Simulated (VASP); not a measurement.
Write the native input for VASP 6.6.1 that does the following.

```yaml
Task: single point
Functional: HSE06
Potentials_or_basis: VASP PAW PBE potentials, release 64 (Cu, O)
Cutoff: 520 eV
k_mesh: 5 × 5 × 3
Occupations: fermi-dirac, width 0.05 eV
Spin: no spin polarisation
Dipole_correction: no
Exchange_at_q_=_0: truncated
Grid_for_exact_exchange_PRECFOCK: Normal
Screening_parameter: 0.2079 1/A
Further_INCAR_settings: ALGO = Normal; EDIFF = 1e-07; NBANDS = 21
```

Cu2O:

```
Cu O
1.0
     2.97377    0.00000    0.00000
     0.00000    2.97377    0.00000
     0.00000    0.00000    5.29419
Cu O
2 1
Direct
  0.00000 0.00000 0.74418
  0.00000 0.00000 0.25582
  0.00000 0.00000 0.00000
```

The cell was built by a generator and needn't be a form met in nature.

The input as run:

POSCAR

```
Cu2O
1.0
    2.9737698800      0.0000000000      0.0000000000
    0.0000000000      2.9737698800      0.0000000000
    0.0000000000      0.0000000000      5.2941894400
Cu O
2 1
Direct
    0.0000000000      0.0000000000      0.7441835000
    0.0000000000      0.0000000000      0.2558165000
    0.0000000000      0.0000000000      0.0000000000
```

INCAR.step1

```
SYSTEM = Cu2O
PREC     = Accurate       ! precision mode
ENCUT    = 520            ! plane-wave cutoff, eV
EDIFF    = 1E-5           ! SCF threshold, eV
ISMEAR   = -1             ! smearing method
SIGMA    = 0.05           ! smearing width, eV
LREAL    = .FALSE.        ! projectors in reciprocal space
LASPH    = .TRUE.         ! aspherical terms in the spheres
NELM     = 100            ! most SCF steps
ALGO     = Normal         ! electronic algorithm
ISIF     = 2              ! what is computed and relaxed
LWAVE    = .TRUE.         ! write WAVECAR
LCHARG   = .FALSE.        ! write CHGCAR
NBANDS   = 21             ! bands
GGA      = PE             ! functional
```

INCAR.step2

```
SYSTEM = Cu2O
PREC     = Accurate       ! precision mode
ENCUT    = 520            ! plane-wave cutoff, eV
EDIFF    = 1E-7           ! SCF threshold, eV
ISMEAR   = -1             ! smearing method
SIGMA    = 0.05           ! smearing width, eV
LREAL    = .FALSE.        ! projectors in reciprocal space
LASPH    = .TRUE.         ! aspherical terms in the spheres
NELM     = 100            ! most SCF steps
ALGO     = Normal         ! electronic algorithm
ISIF     = 2              ! what is computed and relaxed
LWAVE    = .FALSE.        ! write WAVECAR
LCHARG   = .FALSE.        ! write CHGCAR
GGA      = PE             ! functional
LHFCALC  = .TRUE.         ! exact exchange
HFSCREEN = 0.2079         ! screening, 1/A
PRECFOCK = Normal       
NBANDS   = 21             ! bands
ISTART   = 1
```

KPOINTS

```
regular mesh
0
G
  5 5 3
  0 0 0
```

Potentials or basis: VASP PAW PBE potentials, release 64 (Cu, O).

Command:

```sh
$ cat potpaw_PBE.64/Cu/POTCAR potpaw_PBE.64/O/POTCAR > POTCAR
$ cp INCAR.step1 INCAR
$ mpirun -np 1 vasp_std > vasp.out
$ cp INCAR.step2 INCAR
$ mpirun -np 1 vasp_std > vasp.out
```

Results of the run:

```
Pressure               : 77.7 GPa
Largest force          : 25.415 eV/Å
Band gap on the k mesh : none (metal or under the smearing width)
```

Caveat: the k mesh is coarse (spacing up to 0.42 Å⁻¹), so the values aren't converged, least of all with exact exchange; the pressure on the cell as given is tens of GPa; the PAW data sets were made with another functional, which shifts forces and pressure a little; the run has no spin polarisation.

Run time: 21 min on 1 thread of AMD EPYC 7R13 Processor (Zen 3), with other jobs on the host, peak memory 0.24 GiB.
